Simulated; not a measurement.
# NdH3: rattling a relaxed structure

The structure comes from a generated guess, relaxed at this level; another structure or a mixture of phases may lie lower.

Theory: DFT PBE, scalar-relativistic, plane waves, PAW, and for the lanthanide a 4f-in-core norm-conserving potential. Cutoff 660 eV; k points 6×6×6 on the computed 8-atom cell (Γ-centred); Gaussian smearing, width 0.02 eV; no spin polarisation.

The cell below (8 atoms, space group R-3c (No. 167)) is relaxed within its symmetry.

```cif
data_structure
_symmetry_space_group_name_H-M 'P 1'
_symmetry_Int_Tables_number 1
_cell_length_a 4.4519
_cell_length_b 4.4519
_cell_length_c 4.4519
_cell_angle_alpha 87.269
_cell_angle_beta 87.269
_cell_angle_gamma 87.269
_cell_volume 87.94
loop_
_atom_site_label
_atom_site_type_symbol
_atom_site_fract_x
_atom_site_fract_y
_atom_site_fract_z
_atom_site_occupancy
Nd1 Nd 0.25000 0.25000 0.25000 1
Nd2 Nd 0.75000 0.75000 0.75000 1
H1 H 0.11785 0.75000 0.38215 1
H2 H 0.38215 0.11785 0.75000 1
H3 H 0.75000 0.38215 0.11785 1
H4 H 0.88215 0.25000 0.61785 1
H5 H 0.61785 0.88215 0.25000 1
H6 H 0.25000 0.61785 0.88215 1
```

For the test it was strained at random (σ = 1.5 % a component), the atoms were moved at random (σ = 0.15 Å), and all was relaxed again on a coarse 3×3×3 mesh (in the run’s order of axes) with 0.10 eV smearing, with no symmetry imposed.

Q: What happens?

A: It doesn't return. The energy falls by 80 meV/atom on that mesh, the volume changes by -7.3 %, and the end has space group Pm-3n (No. 223) at a loose tolerance. Relaxed again on an 8×8×8 mesh with 0.01 eV smearing, the new structure lies 97 meV/atom below the first (mesh in the axes of the run's cell; the cell below is made exact in the group named). Space group Pm-3n (No. 223), cubic, a = 4.325 Å. Nd is surrounded by 12 H at 2.42 Å; H is surrounded by 2 H at 2.16 Å, 4 Nd at 2.42 Å and 8 H at 2.65 Å.

```
Nd H
1.0
     4.32512    0.00000    0.00000
     0.00000    4.32512    0.00000
     0.00000    0.00000    4.32512
Nd H
2 6
Direct
  0.50000 0.50000 0.50000
  0.00000 0.00000 0.00000
  0.00000 0.25000 0.50000
  0.50000 0.00000 0.75000
  0.25000 0.50000 0.00000
  0.50000 0.00000 0.25000
  0.75000 0.50000 0.00000
  0.00000 0.75000 0.50000
```

The lanthanide is trivalent by construction, without f bands, f moments or other valences.

Wall-clock times with 8 atoms in the input, where recorded: PBE single point, 1.5 s; PBE cell relaxation (3 runs), 13 to 42 s each. They ran on one thread of Arm Neoverse V2. Launch command: `dft run input.yaml --threads 1 --pin off --max-ram 2816MiB --backend cpu --events-out ev --progress --plain --runs-dir out`. Each time covers all that its run computed. The hosts were shared, and the program was a development build.
